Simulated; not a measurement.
Level of theory: DFT PBE, scalar-relativistic, plane waves, PAW. Settings: cutoff 420 eV, Γ-centred meshes spaced at most about 0.3 Å⁻¹, and about 0.25 Å⁻¹ or finer for metals (2π included), Gaussian smearing. No spin polarisation.

Temperature and zero-point effects are left out.

Question: Order these relaxed structures of Ga3Te2O by energy, lowest first, with the energy over the lowest of them.
A. Space group P4/mmm (No. 123), tetragonal, a = 3.231 Å, c = 11.201 Å. Ga on a site of symmetry 4mm is surrounded by 4 Ga at 2.95 Å, 4 Te at 3.16 Å, 4 Ga at 3.23 Å, 1 Ga at 3.72 Å and 1 O at 3.74 Å; around Ga on a site of symmetry 4/mmm lie 8 Ga at 2.95 Å and 4 Ga at 3.23 Å; around Te lie 4 O at 2.77 Å, 5 Te at 3.13–3.23 Å and 4 Ga at 3.16 Å; around O lie 8 Te at 2.77 Å, 4 O at 3.23 Å and 2 Ga at 3.74 Å.
B. Space group R-3m (No. 166), trigonal, a = 6.529 Å, c = 10.595 Å. Ga is surrounded by 2 O at 2.58 Å and 2 Te at 2.80 Å; around Te lie 3 Ga at 2.80 Å and 1 Te at 2.93 Å; O is surrounded by 6 Ga at 2.58 Å.

Answer: B (0 meV/atom), A (256 meV/atom). B holds Te–Te pairs (shortest 2.93 Å); in A the shortest Te–Te distance is 3.13 Å, near bonding range too. Both come from invented guesses.

Spin–orbit coupling, which can matter for Te, is left out. In R-3m, P4/mmm an odd number of electrons in the primitive cell allows no gap without spin; a larger cell or a magnetic state could open one. Cells relaxed within their symmetry can be saddle points. Some structure types and database cells were kept out of the candidates from the start, so a known form may be missing.
